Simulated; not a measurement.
**Calculated 119Sn Mössbauer parameters for SnO at a changed volume**

Cell: a structure deposited in the COD, relaxed with PBE at fixed cell and then changed (volume scaled by 0.98, ions relaxed).

Space group Cmme (No. 67); a = 4.9664, b = 5.6816, c = 5.5227 Å.

| site | Wyckoff | site symmetry | x | y | z |
| --- | --- | --- | --- | --- | --- |
| Sn | 4g | mm2 | 0.0000 | 0.7500 | 0.2174 |
| O | 4a | 222 | 0.7500 | 0.5000 | 0.0000 |

One atom of each set is listed; the run and its k-mesh use a cell of 8 atoms with edges of 3.77, 3.77, 11.05 Å.

All values are calculated (DFT, PBE, plane waves and PAW, scalar-relativistic, 420 eV cutoff, Γ-centred 8×8×3 k-points, Fermi–Dirac smearing 0.02 eV), not measured.

Isomer shifts (against SnO₂) follow from the electron density at the nucleus, δ = α(ρ − ρ₀), with α = 0.099 mm s⁻¹ a₀³ and ρ₀ = 183191.44 a₀⁻³ from a line fitted to 8 measured compounds at this level of theory (rms miss 0.12 mm/s). ΔE_Q = ½eQV_zz(1 + η²/3)^½ with Q = -0.132 b for the 23.9 keV state.

Question: What would the 119Sn spectrum's parameters be?

Answer: 

```csv
site,atoms,first shell,ρ − ρ₀ (a₀⁻³),δ (mm/s),ΔE_Q (mm/s),η
Sn,4,4 O at 2.24 Å,28.1,2.77,1.59,0.29
```

The shift of Sn is typical of Sn(II), and the large splitting points to a stereochemically active lone pair.

Without spin–orbit coupling (the program notes it for Sn) the gradients can shift by some per cent, and by up to a factor of two, as the program warns. The database positions were far from equilibrium, so the relaxed structure may not be the compound's real one.

Cost: the run behind this (8 atoms in its input) took 50 s of wall time on one thread of Intel Xeon 6975P-C (Granite Rapids), with a peak memory of 0.59 GiB. Launch command: `dft run input.yaml --threads 1 --pin off --max-ram 3072MiB --backend cpu --events-out ev --progress --plain --runs-dir out`. The host was shared, and the program was a development build.
